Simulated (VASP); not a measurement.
Here is a VASP 6.6.1 calculation.

The input INCAR:

```
ALGO     = Normal         # electronic algorithm
EDIFF    = 1E-6           # SCF threshold, eV
EDIFFG   = -0.01          # ionic threshold
ENCUT    = 520            # plane-wave cutoff, eV
GGA      = PS             # functional
IBRION   = 2              # ionic algorithm
ISIF     = 3              # what is computed and relaxed
ISMEAR   = 0              # smearing method
LASPH    = T              # aspherical terms in the spheres
LCHARG   = F              # write CHGCAR
LREAL    = F              # projectors in reciprocal space
LWAVE    = F              # write WAVECAR
NELM     = 80             # most SCF steps
NSW      = 60             # ionic steps
PREC     = Accurate       # precision mode
SIGMA    = 0.03           # smearing width, eV
```

File KPOINTS:

```
k-points
0
Gamma
  4 4 4
```

The input POSCAR:

```
InGaAs2
1.0
    0.0000000000      5.8600000000      5.8600000000
    5.8600000000      0.0000000000      5.8600000000
    5.8600000000      5.8600000000      0.0000000000
In Ga As
4 4 8
Direct
    0.0000000000      0.0000000000      0.0000000000
    0.0000000000      0.5000000000      0.0000000000
    0.5000000000      0.5000000000      0.0000000000
    0.5000000000      0.5000000000      0.5000000000
    0.0000000000      0.0000000000      0.5000000000
    0.0000000000      0.5000000000      0.5000000000
    0.5000000000      0.0000000000      0.0000000000
    0.5000000000      0.0000000000      0.5000000000
    0.1250000000      0.1250000000      0.1250000000
    0.1250000000      0.1250000000      0.6250000000
    0.1250000000      0.6250000000      0.1250000000
    0.1250000000      0.6250000000      0.6250000000
    0.6250000000      0.1250000000      0.1250000000
    0.6250000000      0.1250000000      0.6250000000
    0.6250000000      0.6250000000      0.1250000000
    0.6250000000      0.6250000000      0.6250000000
```

Potentials or basis: VASP PAW PBE potentials, release 64 (In_d, Ga_d, As).

Launch:

```sh
$ cat potpaw_PBE.64/In_d/POTCAR potpaw_PBE.64/Ga_d/POTCAR potpaw_PBE.64/As/POTCAR > POTCAR
$ mpirun -np 1 vasp_std > vasp.out
```

(1) What does it give for the band gap on the k mesh?

(2) Predict the relaxed volume.

(3) Estimate the space group after relaxing (to 0.05 Å).

Answers

(1) 0.02 eV, direct.

(2) 25.44 Å³/atom.

(3) Ima2 (No. 46).

Caveat: the PAW data sets were made with another functional, which shifts forces and pressure a little; spin-orbit coupling is left out, which moves the levels of the heavy elements.

Time and hardware: the PBEsol cell relaxation behind this (16 atoms in its input) took 58 min of wall time on one MPI rank of AMD EPYC 9R45 (Zen 5). The host was shared with other jobs, which can slow a run.
